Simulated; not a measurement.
## Kick test of a cell of Zn₃CdS₄

The structure comes from a proposed guess, relaxed at this level; another structure or a mixture of phases may lie lower.

Method: DFT PBE, scalar-relativistic, plane waves, PAW. Settings: cutoff 420 eV, Γ-centred mesh 4×4×4 on the computed 16-atom cell, Gaussian smearing of 0.02 eV; no spin polarisation.

The cell below (16 atoms, space group Pmn2_1 (No. 31)) is relaxed within its symmetry.

```cif
data_structure
_symmetry_space_group_name_H-M 'P 1'
_symmetry_Int_Tables_number 1
_cell_length_a 7.8604
_cell_length_b 6.8033
_cell_length_c 6.4356
_cell_angle_alpha 90.000
_cell_angle_beta 90.000
_cell_angle_gamma 90.000
_cell_volume 344.16
loop_
_atom_site_label
_atom_site_type_symbol
_atom_site_fract_x
_atom_site_fract_y
_atom_site_fract_z
_atom_site_occupancy
Zn1 Zn 0.75089 0.66431 0.50050 1
Zn2 Zn 0.24911 0.66431 0.50050 1
Zn3 Zn 0.00000 0.17390 0.50182 1
Zn4 Zn 0.25089 0.33569 0.00050 1
Zn5 Zn 0.74911 0.33569 0.00050 1
Zn6 Zn 0.50000 0.82610 0.00182 1
Cd1 Cd 0.50000 0.16457 0.50271 1
Cd2 Cd 0.00000 0.83543 0.00271 1
S1 S 0.23705 0.34181 0.36759 1
S2 S 0.00000 0.83892 0.40042 1
S3 S 0.50000 0.81143 0.36887 1
S4 S 0.76295 0.34181 0.36759 1
S5 S 0.50000 0.16108 0.90042 1
S6 S 0.00000 0.18857 0.86887 1
S7 S 0.73705 0.65819 0.86759 1
S8 S 0.26295 0.65819 0.86759 1
```

For the test it was strained at random (σ = 1.5 % a component), the atoms were moved at random (σ = 0.05 Å), and all was relaxed again on a coarse 2×2×2 mesh (in the run’s order of axes) with 0.10 eV smearing, with no symmetry imposed.

Q: Is the structure stable against such a distortion?

A: It returns, within 1 meV/atom of the unmoved cell on that mesh and with the same symmetry when read at 0.1 Å. So it is stable against the distortions that fit this cell and that this random move excites. Modes that don't fit the cell aren't tested.

Wall-clock times with 16 atoms in the input, where recorded: PBE single point, 14 s; PBE cell relaxation (2 runs), 89 s to 6.3 min each. They ran on one thread of Intel Xeon Platinum 8259CL (Skylake/Cascade Lake). Launch command: `dft run input.yaml --threads 1 --pin off --max-ram 2560MiB --backend cpu --events-out ev --progress --plain --runs-dir out`. This isn't a like-for-like benchmark. The hosts were shared, and the program was a development build.
